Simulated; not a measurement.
**Structure optimisation: hafnium, simple cubic**

The calculation used an electronic-structure code, DFT, PBEsol, plane waves (420 eV) with PAW, scalar-relativistic. (PAW data from PBE, frozen cores regenerated.)

k-point mesh 11×11×11, Fermi-Dirac smearing 0.1 eV, no spin polarisation. Cell and atoms relax.

Starting structure:

```yaml
crystal:
  lattice:
    - [2.89132, 0.00000, 0.00000]
    - [0.00000, 2.89132, 0.00000]
    - [0.00000, 0.00000, 2.89132]
  atoms:
    - { symbol: Hf, position: [0.00000, 0.00000, 0.00000] }
```

**Question.** The pressure at the start is -2.0 GPa. By how much does the volume change?

**Answer.** From 24.17 to 23.53 Å³ per atom, -2.6 %. The final cell has a = 2.866 Å.

**Question.** How much energy does the relaxation gain?

**Answer.** 4.0 meV per atom.

Path of the relaxation (the plane waves are chosen anew near the end, which can shift the energy a little):

| step | E − E(final) (meV/atom) | V (Å³/atom) | P (GPa) | max force (eV/Å) |
| --- | --- | --- | --- | --- |
| 0 | 4.03 | 24.171 | -1.99 | 0.000 |
| 1 | 2.59 | 23.022 | 1.78 | 0.000 |
| 2 | -0.11 | 23.550 | -0.05 | 0.000 |
| 3 | -0.12 | 23.535 | 0.00 | 0.000 |
| 4 | 0.00 | 23.535 | 0.00 | 0.000 |

Cost: the PBEsol relaxation behind this took 4.7 s on 2 threads (processor not recorded). The program was a development build.
